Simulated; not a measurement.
LuAs in the zincblende structure, relaxed with r2SCAN. The symmetry is F-43m (No. 216, cubic); a = 6.311 Å in the conventional setting, 31.42 Å³ an atom. Around Lu lie 4 As at 2.73 Å; around As lie 4 Lu at 2.73 Å.

The axes x, y and z are those of this cell:
```
Lu As
1.0
     0.00000    3.15538    3.15538
     3.15538    0.00000    3.15538
     3.15538    3.15538    0.00000
Lu As
1 1
Direct
  0.00000 0.00000 0.00000
  0.25000 0.25000 0.25000
```

Unstrained: PBE gives a direct gap of 1.648 eV at X. With r2SCAN the gap is 1.982 eV and direct, at X. The HSE06 gap is direct at X: 2.373 eV. Meshes: PBE 8×8×8, r2SCAN 8×8×8, HSE06 6×6×6. Strains are changes of length per length. After each strain the atoms were relaxed again with r2SCAN within the symmetry that the strain leaves, so tilts or polar shifts that break it weren't tested; points keep the names that they have in the unstrained zone. These are computed values for a spin-unpolarised cell that may be hypothetical; none is a measurement.

(1) Estimate what biaxial -1.39 % in x and y, z held does to the gap.

(2) Estimate what isotropic -3.61 % on every length does to the gap.

(3) One strain changed the r2SCAN stress by xx +2.04, yy +2.04, zz +2.04, xy +0.27, xz +0.27, yz +0.27 GPa (compression positive) and the gap by -0.113 eV (PBE), -0.114 eV (r2SCAN), -0.126 eV (HSE06). Which kind of strain was it, and roughly how large?

Results:

(1) PBE: the gap goes from 1.648 to 1.550 eV (-0.098 eV). r2SCAN: the gap goes from 1.982 to 1.885 eV (-0.097 eV). HSE06: the gap goes from 2.373 to 2.270 eV (-0.103 eV). The r2SCAN energy rises by 4.4 meV an atom.

(2) PBE: the gap goes from 1.648 to 1.477 eV (-0.171 eV). r2SCAN: the gap goes from 1.982 to 1.820 eV (-0.162 eV). HSE06: the gap goes from 2.373 to 2.198 eV (-0.175 eV). The r2SCAN energy rises by 71.6 meV an atom.

(3) Uniaxial -3.43 % along [111], other directions held. The pattern of the stress gives the kind; the size needs the stiffness, so it is an estimate.

The runs are scalar-relativistic, without spin-orbit coupling.

The meshes of the hybrids are coarse, so their gaps aren't converged to the digits shown.

Run times: 15 timed runs behind this (inputs of 2 atoms) took 1.7 s to 4 min of wall time each (median 20 s), on 2 to 4 threads of Arm Neoverse N1 (where recorded). Among them: PBE single point (3 runs), 1.7 to 3.9 s each on 4 threads; r2SCAN single point (4 runs), 4 to 20 s each on 2 to 4 threads; PBE band structure, 9.6 s on 2 threads; PBE relaxation, 22 s on 2 threads; r2SCAN relaxation, 27 s on 2 threads; HSE06 single point (4 runs), 56 s to 4 min each on 2 to 4 threads. Each time covers all that its run computed. Some hosts were shared, and the program was a development build.
